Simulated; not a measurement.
## Structures of LiBe$_{3}$: which is lowest?

Plane-wave DFT with scalar-relativistic PAW potentials, cutoff 420 eV, Γ-centred meshes chosen by cell and gap, Gaussian smearing with energies taken to zero width. Every cell was relaxed (cell and atoms) in a run of its own, within the symmetry of its start. Functional: PBE.

Relaxed structures (starts from databases or built by putting these elements on another compound's sites):
A. Fm-3m, 4 atoms in the computed cell, a = 5.225 Å; sites (symmetry × multiplicity) Li m-3m × 4, Be -43m × 8 + m-3m × 4; start: built
B. P4/mmm, 4 atoms in the computed cell, a = 3.734 Å, c = 2.559 Å; sites (symmetry × multiplicity) Li 4/mmm × 1, Be 4/mmm × 1 + mmm. × 2; start: built
C. P6_3/mmc, 8 atoms in the computed cell, a = 4.794 Å, c = 3.726 Å; sites (symmetry × multiplicity) Li -6m2 × 2, Be mm2 × 6; start: built

Q: Rank them by energy. Could pressure change the order?

A:
```csv
structure,group,E − E(lowest) (meV/atom),V (Å³/atom),gap on mesh (eV)
A,Fm-3m,0.0,8.91,0.00
B,P4/mmm,53,8.92,0.00
C,P6_3/mmc,63,9.27,0.00
```

A is lowest, 53 meV/atom under B. The two lowest differ in volume by under 3 %, too little for a first-order estimate of what pressure does to that pair (other pairs aren't weighed here); with rigid cells even 3 % in favour of the higher one would need about 32 GPa. Other structures may lie lower than all of these, and vibrations aren't counted.

Run times: 3 timed runs behind this (PBE cell relaxation; inputs of 4 to 8 atoms) needed 7.2 to 34 s of wall time each, on one thread of Intel Xeon 6975P-C (Granite Rapids). Launch command: `dft run input.yaml --threads 1 --pin off --max-ram 2560MiB --backend cpu --events-out ev --progress --plain --runs-dir out`. The hosts were shared, so the times are rough. The program was a development build.
